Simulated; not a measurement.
The guess for Tl2CdGeTe4 is an ordering in P4mm (No. 99): Tl/Cd/Ge share the Ge sites of a database cell of GeAs. Its size is a rough estimate.

```cif
data_structure
_symmetry_space_group_name_H-M 'P4mm'
_symmetry_Int_Tables_number 99
_cell_length_a 6.0526
_cell_length_b 6.0526
_cell_length_c 6.7187
_cell_angle_alpha 90.000
_cell_angle_beta 90.000
_cell_angle_gamma 90.000
_cell_volume 246.13
loop_
_atom_site_label
_atom_site_type_symbol
_atom_site_symmetry_multiplicity
_atom_site_Wyckoff_symbol
_atom_site_fract_x
_atom_site_fract_y
_atom_site_fract_z
_atom_site_occupancy
Tl1 Tl 2 c 0.00000 0.50000 0.50000 1
Cd1 Cd 1 a 0.00000 0.00000 0.00000 1
Ge1 Ge 1 b 0.50000 0.50000 0.00000 1
Te1 Te 1 a 0.00000 0.00000 0.41400 1
Te2 Te 2 c 0.00000 0.50000 0.91400 1
Te3 Te 1 b 0.50000 0.50000 0.41400 1
```

Method: DFT PBE, scalar-relativistic, plane waves, PAW. Cutoff 420 eV, Gaussian smearing, Γ-centred meshes. Cell and atoms relax first on a coarse mesh, the cell is then made exact in the group found at 0.06 to 0.08 Å, and last on a converged mesh; the steps can't lower the symmetry of their start. No spin polarisation.

A guess keeps its type if space group and coordination stay and the shape of the cell changes little (axis ratios within about 15 %, angles within 6°); the volume may change.

Question: Will the relaxed cell still be of the starting type?

Answer: It keeps its type. The symmetry stays P4mm (No. 99). The volume per atom grows by 5.5 %, from 30.8 to 32.5 Å³. The shortest distance goes from 2.78 Å (Cd–Te, Ge–Te and Tl–Te) to 2.75 Å (Ge–Te). The ratio c/a of the conventional cell changes by a factor of 1.04. Counting neighbours within 15 % of an atom's shortest distance, the start has Cd 5, Ge 5, Te 5, Tl 5 and the end Cd 5, Ge 5, Te 5, Tl 5.

The last run used a 6×6×6 mesh for its 8-atom cell and Gaussian smearing of 0.10 eV. Spin–orbit coupling, which can matter for Te and Tl, is left out. Symmetry constrained the relaxation, so the result can be a saddle point. Another cell of the same search, in I-42m, lies 117 meV/atom lower, so this cell isn't the stable form at this level.

Cost: 3 of the runs behind this (PBE cell relaxation; inputs of 8 atoms) took 19 s to 2.6 min of wall time each, on one thread of AMD EPYC 9R45 (Zen 5). Launch command: `dft run input.yaml --threads 1 --pin off --max-ram 2560MiB --backend cpu --events-out ev --progress --plain --runs-dir out`. The hosts were shared with other jobs. The program was a development build.
